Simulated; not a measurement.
## What DFT gives for ZnSe

```
Zn Se
1.0
     3.58170    0.00000    0.00000
     0.00000    3.58170    0.00000
     0.00000    0.00000    3.58170
Zn Se
1 1
Direct
  0.50000 0.50000 0.50000
  0.00000 0.00000 0.00000
```

Method: PBE, no spin polarisation; PAW, plane waves to 420 eV, 9×9×9 Γ-centred mesh, fermi-dirac occupations (width 0.1 eV), atoms fixed.

- Charges: Bader charges in e: Zn +0.61, Se -0.61. In the mean Zn gives up most and Se takes most.
- Contacts: Zn–Se at 3.10 Å: least valence density 0.14 e/Å³ and ELF 0.21 there. Zn–Zn at 3.58 Å: least valence density 0.06 e/Å³ and ELF 0.08 there. Se–Se at 3.58 Å: least valence density 0.08 e/Å³ and ELF 0.09 there. Both are smooth PAW fields, read partly inside the augmentation spheres.
- Formation energy: 0.26 eV an atom against the elements' usual phases (free molecules for gases, crystals otherwise, with no correction for O₂ or N₂), so at this geometry it isn't bound against them. Relaxing would lower it.
- Stress: The pressure is -7.8 GPa (compression positive), so with the atoms held at these fractions the cell would first shrink.
- Electronic structure: It is a metal, with about 1.9 states/eV a cell as the mean within 0.25 eV of the Fermi level, mostly Se p (72 %) and Zn s (25 %).

Origin: a known structure type with other elements, at an estimated volume, so it need not be a known compound. Caveats: many states at the Fermi level without spin polarisation, so a magnetic state may lie lower.

Time and hardware: the run behind this (2 atoms in its input) took 9.9 s of wall time on one thread (processor not recorded). The program was a development build.
